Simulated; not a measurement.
Computed with DFT PBE, scalar-relativistic, plane waves, PAW. All cells share a 420 eV cutoff and Γ-centred k meshes spaced at most about 0.3 Å⁻¹ (about 0.25 or finer for metals, 2π included). No spin polarisation.

These are static total energies at zero pressure.

Two relaxed structures of Ta₅Ti₃:

A.

```cif
data_structure
_symmetry_space_group_name_H-M 'P4/mmm'
_symmetry_Int_Tables_number 123
_cell_length_a 3.2994
_cell_length_b 3.2994
_cell_length_c 13.0596
_cell_angle_alpha 90.000
_cell_angle_beta 90.000
_cell_angle_gamma 90.000
_cell_volume 142.17
loop_
_atom_site_label
_atom_site_type_symbol
_atom_site_symmetry_multiplicity
_atom_site_Wyckoff_symbol
_atom_site_fract_x
_atom_site_fract_y
_atom_site_fract_z
_atom_site_occupancy
Ti1 Ti 2 h 0.50000 0.50000 0.25273 1
Ti2 Ti 1 d 0.50000 0.50000 0.50000 1
Ta1 Ta 2 g 0.00000 0.00000 0.87445 1
Ta2 Ta 2 g 0.00000 0.00000 0.37682 1
Ta3 Ta 1 c 0.50000 0.50000 0.00000 1
```

B.

```cif
data_structure
_symmetry_space_group_name_H-M 'P4/mmm'
_symmetry_Int_Tables_number 123
_cell_length_a 3.3048
_cell_length_b 3.3048
_cell_length_c 13.1247
_cell_angle_alpha 90.000
_cell_angle_beta 90.000
_cell_angle_gamma 90.000
_cell_volume 143.34
loop_
_atom_site_label
_atom_site_type_symbol
_atom_site_symmetry_multiplicity
_atom_site_Wyckoff_symbol
_atom_site_fract_x
_atom_site_fract_y
_atom_site_fract_z
_atom_site_occupancy
Ti1 Ti 2 h 0.50000 0.50000 0.62423 1
Ti2 Ti 1 b 0.00000 0.00000 0.50000 1
Ta1 Ta 2 g 0.00000 0.00000 0.74664 1
Ta2 Ta 1 a 0.00000 0.00000 0.00000 1
Ta3 Ta 2 h 0.50000 0.50000 0.87202 1
```

Question: Which arrangement of the elements on these sites is preferred, and by what margin?

Answer: B is lower, by 31 meV/atom. The two share one framework of sites and differ in which element sits where. A has Ti and Ta ordered on bcc sites, space group P4/mmm (No. 123), 17.8 Å³/atom and no gap on its mesh; B has Ti and Ta ordered on bcc sites, space group P4/mmm (No. 123), 17.9 Å³/atom and no gap. Counting all near atoms (those within 1.25 times the shortest distance at each site; a plus sign parts nearer from farther groups), A and B both have Ta 8+6, Ti 8+6. Even the lower one lies +0.05 eV/atom against the reference forms of the elements (uncorrected), so neither is stable at this level. In A, around Ti on a site of symmetry 4mm lie 8 Ta at 2.84–2.86 Å, 5 Ti at 3.23–3.30 Å and 1 Ta at 3.30 Å; around Ti on a site of symmetry 4/mmm lie 8 Ta at 2.83 Å and 6 Ti at 3.23–3.30 Å; Ta on a site of symmetry 4mm has 4 Ta at 2.85 Å, 4 Ti at 2.86 Å and 6 Ta at 3.28–3.30 Å; 2 more sites not described. In B, around Ti on a site of symmetry 4mm lie 4 Ta at 2.84 Å, 4 Ti at 2.85 Å, 1 Ta at 3.25 Å and 5 Ti at 3.26–3.30 Å; Ti on a site of symmetry 4/mmm is surrounded by 8 Ti at 2.85 Å, 2 Ta at 3.24 Å and 4 Ti at 3.30 Å; around Ta on a site of symmetry 4mm lie 4 Ti at 2.84 Å, 4 Ta at 2.86 Å, 1 Ti at 3.24 Å and 5 Ta at 3.30–3.33 Å; 2 more sites not described. Both come from invented guesses. The lowest form computed isn't among them: it has Ti and Ta ordered on bcc sites, space group Cmmm (No. 65), 17.9 Å³/atom and lies 4 meV/atom below the best shown.

These runs have no spin–orbit coupling, which can matter for Ta.
